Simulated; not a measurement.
# EuRhGe3 (I4mm): energies of magnetic orders

One table from this session's results is given with a row withheld; the runs are named, their logs left out.

Computed with an electronic-structure code (DFT PBE+U (U_eff = 6 eV on Eu 4f), scalar-relativistic, plane waves, PAW, unless a step's input says otherwise).

## The system as given

It takes space group I4mm (No. 107, tetragonal). The conventional cell has a = 4.458 Å, b = 4.458 Å, c = 10.250 Å, α = 90.00°, β = 90.00°, γ = 90.00°. Eu (site symmetry 4mm) is surrounded by 12 Ge at 3.27 to 3.45 Å and 5 Rh at 3.52 to 3.56 Å. Around Ge (site symmetry 2mm) lie 2 Rh at 2.47 Å and 2 Ge at 2.77 Å. Ge (site symmetry 4mm) is surrounded by 1 Rh at 2.42 Å and 4 Ge at 2.77 Å. Rh (site symmetry 4mm) is surrounded by 5 Ge at 2.42 to 2.47 Å.

Structure file:

```xyz
5
Lattice="-2.2288 2.2288 5.1250 2.2288 -2.2288 5.1250 2.2288 2.2288 -5.1250" Properties=species:S:1:pos:R:3 pbc="T T T"
Eu    0.0000    0.0000    0.0151
Ge    2.2288    0.0000    2.5103
Ge    0.0000    2.2288    2.5103
Ge    0.0000    0.0000    5.9987
Rh    0.0000    0.0000    3.5800
```

This cell comes from an earlier session at PBE+U (U_eff = 6 eV on Eu 4f): 20.367 Å³/atom at -0.01 GPa, on a 6×6×6 mesh.

Set-up of the first run:

The input, input.yaml:

```yaml
crystal:
  lattice:
    - [4.4576258834, 0.0, 0.0]
    - [0.0, 4.4576258834, 0.0]
    - [0.0, 0.0, 10.2499773838]
  atoms:
    - { symbol: Eu, position: [0.0, 0.0, 0.0014685817], spin: 7.0 }
    - { symbol: Ge, position: [0.5, 0.0, 0.2449110798] }
    - { symbol: Ge, position: [0.0, 0.5, 0.2449110798] }
    - { symbol: Ge, position: [0.0, 0.0, 0.5852423869] }
    - { symbol: Rh, position: [0.0, 0.0, 0.3492668818] }
    - { symbol: Eu, position: [0.5, 0.5, 0.5014685817], spin: 7.0 }
    - { symbol: Ge, position: [1.0, 0.5, 0.7449110798] }
    - { symbol: Ge, position: [0.5, 1.0, 0.7449110798] }
    - { symbol: Ge, position: [0.5, 0.5, 1.0852423869] }
    - { symbol: Rh, position: [0.5, 0.5, 0.8492668818] }
basis:
  ecutwfc: 300
  ecutrho_ratio: 4
kpoints:
  mp_grid: { grid: [3, 3, 2] }
hamiltonian:
  xc: pbe
  hubbard: { sites: [{ species: Eu, l: f, u_eff: 6.0 }] }
scf:
  occupations: { method: gaussian, width: 0.05 }
output:
  forces: true
  stress: true
  eigenvalues: true
  populations: true
  hubbard: { sites: [{ species: Eu, l: f }] }
magnetization:
  spin_polarized: true
```

Started as:

```
dft run input.yaml --threads 4 --pin off --max-ram 10240MiB --backend cpu --events-out ev --progress --plain --runs-dir out
```

Steps of the session up to this table: Coarse mesh, to find the state of the open shells; Ferromagnetic, larger cell; Antiferromagnetic, propagation vector (1, 1, 1); Antiferromagnetic, propagation vector (1/2, 1/2, 0); Antiferromagnetic, propagation vector (1/2, 0, 1/2).

One of the session's tables, all rows but one given; the rest of the session is left out.

```
                                              order  above the lowest (meV/atom)
                                      ferromagnetic                            ?
    antiferromagnetic, propagation vector (1, 1, 1)                          0.0
antiferromagnetic, propagation vector (1/2, 1/2, 0)                          0.1
antiferromagnetic, propagation vector (1/2, 0, 1/2)                          0.0
```

**Question.** Estimate the row for ferromagnetic.

**Answer.** above the lowest (meV/atom): 0.6. In the column «above the lowest (meV/atom)» it is the highest.

The first row is the run of the earlier session that started with parallel moments (-5611.2939 eV/atom). A larger cell is measured against the parallel state in that same cell where that was run, so that mesh errors cancel.

The work goes on in this order: antiferromagnetic, propagation vector (1, 1, 1), the lowest.

Limits of these values: These runs use low settings on purpose, so the order of the states isn't a property of the material. Only these orders were tried, at zero temperature; the one found in experiment may not be among them. Warnings in the runs' records: filled band counts differ across k points, cutoff below recommended, stability check not made.

Run times: 12 of the runs behind this (inputs of 5 to 10 atoms) took 12 s to 2.9 min of wall time each (median 17 s), on 4 threads of Arm Neoverse V1. The hosts were shared, and the program was a development build.
